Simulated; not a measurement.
Two free-standing sheets computed with an electronic-structure code: GeF2 (1T monolayer, relaxed with r2SCAN, a = 3.570 Å); PbO2 (1T monolayer, relaxed with r2SCAN, a = 3.369 Å). These are one-electron levels of isolated sheets against the vacuum level; interface dipoles and quasiparticle corrections are left out. Simulated, non-magnetic, generated structures, which need not be known phases.

```json
{"level": "PBE", "GeF2 valence top (eV)": "-6.63", "GeF2 conduction bottom (eV)": "-4.03", "PbO2 valence top (eV)": "-8.06", "PbO2 conduction bottom (eV)": "-6.62"}
{"level": "r2SCAN", "GeF2 valence top (eV)": "-6.86", "GeF2 conduction bottom (eV)": "-4.00", "PbO2 valence top (eV)": "-8.47", "PbO2 conduction bottom (eV)": "-6.74"}
{"level": "HSE06", "GeF2 valence top (eV)": "-7.42", "GeF2 conduction bottom (eV)": "-3.63", "PbO2 valence top (eV)": "-9.20", "PbO2 conduction bottom (eV)": "-6.68"}
{"level": "HSE06+SOC", "GeF2 valence top (eV)": "-7.42", "GeF2 conduction bottom (eV)": "-3.63", "PbO2 valence top (eV)": "-9.19", "PbO2 conduction bottom (eV)": "-6.66"}
{"level": "PBE0", "GeF2 valence top (eV)": "-7.82", "GeF2 conduction bottom (eV)": "-3.27", "PbO2 valence top (eV)": "-9.60", "PbO2 conduction bottom (eV)": "-6.36"}
```

(1) Work out the band offsets of the pair with HSE06+SOC.

(2) Which type of alignment is that, and where do carriers collect?

(3) What is the lattice mismatch?

(4) Do the edges of GeF2 straddle the water redox levels at pH 0, −4.44 and −5.67 eV?

Results:

(1) Valence offset: -7.42 − (-9.19) = 1.77 eV, with GeF2 on top. Conduction offset: |-3.63 − (-6.66)| = 3.03 eV, with PbO2 lower.

(2) Type II: holes collect in GeF2 and electrons in PbO2, across an interlayer gap of -6.66 − (-7.42) = 0.76 eV. All levels in the table give this type.

(3) (3.369 − 3.570)/3.570 = -5.6 %, so a stack forms a moiré pattern or strains both layers.

(4) The conduction bottom, -3.63 eV, lies 0.81 eV above H⁺/H₂, and the valence top, -7.42 eV, 1.75 eV below O₂/H₂O: yes, before overpotentials and solvation.

Only the levels marked +SOC include spin-orbit coupling.

Where an edge lies off the special points, it is a point of the mesh or the k point where a search put PBE's edge or least direct gap, reused for the other functionals, whose own edges may lie a little apart; PBE's own value is read along its path and can be a few hundredths of an eV high.

The meshes of the hybrids are coarse, so their gaps aren't converged to the digits shown.

Timing: 14 timed runs behind this (inputs of 3 atoms) took 3.9 s to 2.6 min of wall time each (median 20 s), on 2 threads of AMD EPYC 7R13 (Zen 3), plus one NVIDIA H100 GPU for 10 of the runs. For example: PBE band structure (2 runs), 3.9 to 4.3 s each on 2 threads; r2SCAN single point (2 runs), 7.7 to 8.8 s each on 2 threads; r2SCAN relaxation (2 runs), 13 to 20 s each on one NVIDIA H100 GPU, with 2 threads; HSE06 single point (2 runs), 20 to 44 s each on one NVIDIA H100 GPU, with 2 threads; PBE0 single point (2 runs), 19 to 49 s each on one NVIDIA H100 GPU, with 2 threads; PBE relaxation (2 runs), 43 s to 2.6 min each on one NVIDIA H100 GPU, with 2 threads. The times give a sense of scale, and aren't a controlled comparison. The hosts were shared, so the times are rough. The program was a development build.
